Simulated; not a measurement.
Method: DFT PBE, scalar-relativistic, plane waves, PAW. Cutoff 420 eV, Γ-centred meshes of about 0.25 Å⁻¹ or finer for metals and 0.3 Å⁻¹ for insulators (2π included), Gaussian smearing. No spin polarisation.

These are static total energies at zero pressure.

Two relaxed structures of Zr3AlN3:

A.

```xyz
7
Lattice="3.1745 0.0000 0.0000 -1.5873 2.7492 0.0000 0.0000 0.0000 10.4662" Properties=species:S:1:pos:R:3 pbc="T T T"
Zr    0.0000    1.8328    7.8995
Zr    1.5873    0.9164    5.1990
Zr    0.0000    1.8328    2.5075
Al    0.0000    0.0000   10.4585
N     1.5873    0.9164    9.3546
N     0.0000    0.0000    6.6151
N     0.0000    0.0000    3.8076
```

B.

```xyz
7
Lattice="3.2456 0.0000 0.0000 0.0000 3.2456 0.0000 0.0000 0.0000 8.4765" Properties=species:S:1:pos:R:3 pbc="T T T"
Zr    1.6228    1.6228    2.3444
Zr    1.6228    1.6228    6.1320
Zr    0.0000    0.0000    0.0000
Al    0.0000    0.0000    4.2382
N     0.0000    0.0000    2.2344
N     0.0000    0.0000    6.2421
N     1.6228    1.6228    0.0000
```

Task: Which form is favoured at zero pressure, and by what margin per atom?

Result: B is lower, by 96 meV/atom. A has space group P3m1 (No. 156), 13.0 Å³/atom and no gap on its mesh; B has space group P4/mmm (No. 123), 12.8 Å³/atom and no gap. Counting N atoms around Al and Zr (those within 1.25 times the shortest such distance or 1.15 times the sum of covalent radii; a slash parts the counts of unlike sites), A has Zr 3/6, Al 3 and B has Zr 5/6, Al 2. Both come from trial cells of a structure search.

Trial moments fell under 0.15 μB along the way in P3m1 and P4/mmm; another start might hold them. With atoms moved at random, A and B came back.

Wall time of the runs, where recorded: PBE single point (2 runs, 7 atoms), 14 to 20 s each on one thread; PBE cell relaxation (2 runs, 7 atoms), 77 s to 2.3 min each on one thread; PBE phonon run, 6.2 min on 3 threads. They ran on Arm Neoverse V2. Launch command of the longest: `dft run input.yaml --threads 3 --pin off --max-ram 7680MiB --backend cpu --events-out ev --progress --plain --runs-dir out`. This isn't a like-for-like benchmark. The hosts were shared, so the times are rough. The program was a development build.
